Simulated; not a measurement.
TiSe: electric field gradients with PBE

Crystal: TiSe.

```xyz
2
Lattice="3.4034 0.0000 0.0000 0.0000 3.4034 0.0000 0.0000 0.0000 3.4034" Properties=species:S:1:pos:R:3 pbc="T T T"
Ti    0.0000    0.0000    0.0000
Se    1.7017    1.7017    1.7017
```

The cell comes from a database or a generator and needn't be the stable form of this composition.

```
Program             : unnamed code
Task                : electric field gradients
Functional          : PBE
Potentials or basis : all-electron PAW datasets made for the crystal
Cutoff              : 220 eV (chosen from the basis error)
k mesh              : 8 × 8 × 8
Occupations         : fermi-dirac, width 0.05 eV
Spin                : no spin polarisation
```

```json
{
 "Pressure": "-14.2 GPa",
 "Band gap on the k mesh": "none (metal or under the smearing width)"
}
```

Levels at points of the mesh, in eV from the Fermi level:
| k point | band 1 | band 2 | band 3 | band 4 | band 5 | band 6 | band 7 | band 8 | band 9 |
| --- | --- | --- | --- | --- | --- | --- | --- | --- | --- |
| (0.00, 0.00, 0.00) | -14.80 | -1.69 | -1.69 | -1.69 | -1.35 | -1.35 | 1.01 | 1.01 | 1.01 |
| (0.00, 0.00, -0.50) | -13.79 | -6.86 | -2.23 | -2.23 | -0.76 | 1.14 | 1.46 | 2.61 | 2.61 |
| (0.00, -0.50, -0.50) | -13.19 | -5.21 | -5.21 | -1.51 | -0.38 | 0.25 | 0.25 | 0.51 | 1.61 |
| (-0.50, -0.50, -0.50) | -12.33 | -5.24 | -5.24 | -5.24 | 1.65 | 1.65 | 2.26 | 2.26 | 2.26 |

It took 6 s on 1 thread of Arm Neoverse V1 (shared host), peak memory 0.42 GiB.
